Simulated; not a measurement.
This is a band-structure calculation with the program on BiB2P as one 4-atom ordering on the zincblende lattice; the level of theory is PBE. Cell and atoms come from a relaxation with r2SCAN.

```yaml
crystal:
  lattice:
    - [3.5008510564, 0.0, 0.0]
    - [0.0, 3.5008510564, 0.0]
    - [0.0, 0.0, 5.0849639716]
  atoms:
    - { symbol: P, position: [0.0, 0.0, 0.0] }
    - { symbol: B, position: [0.0, 0.5, 0.7953522904] }
    - { symbol: Bi, position: [0.5, 0.5, 0.5] }
    - { symbol: B, position: [0.5, 0.0, 0.2046477096] }
kpoints:
  mp_grid: { grid: [8, 8, 6] }
  band_path:
    path:
      - [[0.0, 0.0, 0.0], [1.28668655742e-52, 0.5, -9.64049838492e-70], [0.5, 0.5, 1.058319246464e-34], [0.0, 0.0, 0.0], [-2.45079201154e-51, -1.126836676823e-86, 0.5], [-2.45079201154e-51, 0.5, 0.5], [0.5, 0.5, 0.5], [-2.45079201154e-51, -1.126836676823e-86, 0.5]]
      - [[1.28668655742e-52, 0.5, -9.64049838492e-70], [-2.45079201154e-51, 0.5, 0.5]]
      - [[0.5, 0.5, 1.058319246464e-34], [0.5, 0.5, 0.5]]
    npoints: 10
hamiltonian:
  xc: pbe
scf:
  occupations: { method: fermi_dirac, width: 0.02 }
  n_extra_bands: 5
output:
  forces: true
  stress: true
  eigenvalues: true
```

Some lines of the output have been replaced by numbered gaps.
```
Pseudopotential: P, paw, valence charge 5, recommended cutoff 420 eV (normal)
Pseudopotential: B, paw, valence charge 3, recommended cutoff 420 eV (normal)
Pseudopotential: Bi, paw, valence charge 15, recommended cutoff 420 eV (normal)
Functional definition: PBE
Crystal: 4 atoms, lattice volume = 62.321 Å³
Basis set: ecut = 420 eV, 1229 PW (Γ)
Bands: 18, of which v1, the nominal top of the filled ones, is band 13 counted from 1 (12 counted from 0)
[1]
Free energy (F): -13462.488474 eV
Internal energy: -13462.488275 eV  (E = F + TS)
E sigma→0 (E₀):  -13462.488375 eV
Entropy (-TS):   -0.000199 eV (-0.050 meV/atom)
[2]
--- Forces (eV/Å), atoms counted from 1 ---
  atom   1  P       0.00000      0.00000      0.00000
  atom   2  B       0.00000      0.00000      0.08375
  atom   3  Bi      0.00000      0.00000      0.00000
  atom   4  B       0.00000      0.00000    -0.08375
--- Stress (GPa, compression-positive) ---
        1.363899       0.000000       0.000000
        0.000000       1.363899       0.000000
        0.000000       0.000000       1.358801
  P = ⅓ Tr σ = 1.3622 GPa (13.622 kbar)
--- Band table (eV; the first three rows and the last of 60) ---
[3]
```

The rows of the band table are 0: (0, 0, 0) = Γ, 1: (0, 0, 1/6), 2: (0, 0, 1/3), 59: (-1/2, -1/2, -1/2) = A.

**Question.** Give the withheld lines. They hold the Fermi energy and the band table, the symmetry found.

**Answer.**
```
[1]
Symmetry: 8 space group operations
Space group: P-4m2 (ITA 115)
[2]
Fermi energy:    11.077071 eV
[3]
  k-point 0: bands = […, 2.2936, 6.3626, 6.3626, 10.1241, 11.0769, 11.0769, 11.6273, 11.8548, 13.5290, 13.8745, …]
  k-point 1: bands = […, 3.0917, 6.4623, 6.4623, 9.5518, 10.5536, 10.5536, 11.3283, 11.9682, 14.1525, 14.4824, …]
  k-point 2: bands = […, 4.6418, 6.7013, 6.7013, 8.1256, 9.7514, 9.7514, 11.1684, 12.1216, 14.4964, 14.9616, …]
  k-point 59: bands = […, 2.6908, 2.6908, 5.5493, 5.5493, 5.6193, 5.9675, 15.2745, 15.3559, 15.3559, 16.0007, …]
```
Only the leading digits can be foreseen; the rest is this run's record.

Run as `dft run input.yaml --threads 2 --pin off --max-ram 2211MiB --backend cpu --events-out ev --progress --plain --runs-dir out`.

The calculation is spin-unpolarised, and the structure need not be a phase that has been made.

Spin-orbit coupling is left out, which matters wherever the heavy atoms make up the band edges.

Where bands overlap, v1 and c1 are numbered by the electron count and aren't everywhere filled or empty.

Where bands overlap the cell is a metal at that level, and these k meshes limit energies, forces and stress. Overlaps of a few tenths of an eV in semilocal functionals can be an artefact that a hybrid or GW lifts.

Wall time of the runs with 4 atoms in the input: PBE band structure, 12 s; PBE relaxation, 32 s; r2SCAN relaxation, 38 s. They ran on 2 threads (processor not recorded). This isn't a like-for-like benchmark. The program was a development build.
